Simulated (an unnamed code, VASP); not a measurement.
# Ge: VASP beside the unnamed code

```
Ge
1.0
    -1.84523    1.84523    1.84523
     1.84523   -1.84523    1.84523
     1.84523    1.84523   -1.84523
Ge
1
Direct
  0.00000 0.00000 0.00000
```

Alike in both runs: task relaxation of cell and atoms; functional PBEsol; k mesh 6 × 6 × 6; occupations gaussian, width 0.1 eV; no spin polarisation.

```csv
,VASP,unnamed code
version,VASP 6.6.1,unnamed code
potentials or method,"VASP PAW PBE potentials, release 64 (Ge_d)","scalar-relativistic, plane waves, PAW"
plane-wave cutoff (eV),600,420
valence electrons in the cell,14,14
```

The unnamed code gave:

| Property | Result |
| --- | --- |
| gap on the k mesh at the Fermi level, each at its own relaxed structure (eV) | none |
| relaxed volume (Å³/atom) | 18.30 |
| relaxed cell length with the largest relative difference (Å) | 2.875 |
| energy change over the relaxation (meV/atom) | -347 |

Problem. Estimate VASP's values.

Solution. gap on the k mesh at the Fermi level, each at its own relaxed structure (eV): none; relaxed volume (Å³/atom): 18.30; relaxed cell length with the largest relative difference (Å): 2.876; energy change over the relaxation (meV/atom): -346.

A gap of «none» marks a metal or a gap that the smearing closes.

Caveats: the k mesh is coarse (spacing up to 0.40 Å⁻¹), so the values aren't converged; the volume moved by over 15 % (VASP); the PAW data sets were made with another functional, which shifts forces and pressure a little (VASP).
